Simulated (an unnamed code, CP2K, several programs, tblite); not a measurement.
Energy against volume for Cu2HgSnS4 built on the stannite prototype, at fixed shape and fractional coordinates, computed by several methods (PBE and r2SCAN, where shown, with plane waves in the unnamed code); the cell shown is that of r2SCAN. With free coordinates or axes held, a curve is too stiff, and on another method's shape its minimum isn't the method's own volume. It is tetragonal, I-42m (No. 121); a = 5.587 Å, c = 10.933 Å in the conventional setting, 21.33 Å³ an atom. Cu has 4 S at 2.31 Å; Hg has 4 S at 2.57 Å; Sn has 4 S at 2.44 Å; S has 2 Cu at 2.31 Å and 1 Sn at 2.44 Å and 1 Hg at 2.57 Å. Values at 0 K without nuclear motion; spin polarisation is off, and the phase may be a hypothetical one. Energies count from each curve's lowest point; fits are third-order Birch-Murnaghan.

Space group I-42m (No. 121). a = 5.587 Å, b = 5.587 Å, c = 10.933 Å, α = 90.00°, β = 90.00°, γ = 90.00°
```tsv
atom	site	symmetry	x	y	z
Cu	4d	-4..	0.0000	0.5000	0.2500
Hg	2a	-42m	0.0000	0.0000	0.0000
Sn	2b	-42m	0.5000	0.5000	0.0000
S	8i	..m	0.7399	0.7399	0.1412
```

Problem. PBE/DZVP (CP2K), on the shape of the cell shown, gives
```
V (Å³/atom)  E (meV/atom)
     18.770        150.32
     20.050         54.12
     21.330          8.99
     22.609          0.00
     23.889         17.05
```
What equilibrium volume and bulk modulus follow?

Solution. V₀ = 22.35 Å³ an atom and B₀ = 60 GPa.

GFN2-xTB (tblite), on the shape of the cell shown, as a cluster of 64 atoms at the zone centre:
```csv
V (Å³/atom),E (meV/atom)
18.770,173.71
20.050,84.28
21.330,28.50
22.609,2.92
23.889,0.00
```
The lowest point is an end point, so the minimum isn't bracketed.

Problem. PBE/SZV (CP2K), on the shape of the cell shown, gives
```tsv
V (Å³/atom)	E (meV/atom)
18.770	231.04
20.050	93.06
21.330	22.06
22.609	0.00
23.889	14.30
```
What equilibrium volume and bulk modulus follow?

Solution. V₀ = 22.68 Å³ an atom and B₀ = 78 GPa.

Problem. GFN1-xTB (tblite), on the shape of the cell shown, as a cluster of 64 atoms at the zone centre, gives

| V (Å³/atom) | E (meV/atom) |
| --- | --- |
| 18.770 | 118.21 |
| 20.050 | 33.92 |
| 21.330 | 0.00 |
| 22.609 | 2.75 |
| 23.889 | 32.85 |

What equilibrium volume and bulk modulus follow?

Solution. V₀ = 21.84 Å³ an atom and B₀ = 69 GPa.

r2SCAN, on the shape of its own relaxed cell:
```
V (Å³/atom)  E (meV/atom)
     20.050         19.75
     20.690          4.63
     21.330          0.00
     21.969          4.17
     22.609         15.75
```
V₀ = 21.33 Å³ an atom and B₀ = 73 GPa.

Wall-clock times, where recorded: r2SCAN single point in the unnamed code (5 runs, 8 atoms), 24 to 29 s each on 2 threads. They ran on Arm Neoverse V2. The hosts were shared, and the unnamed code was a development build.
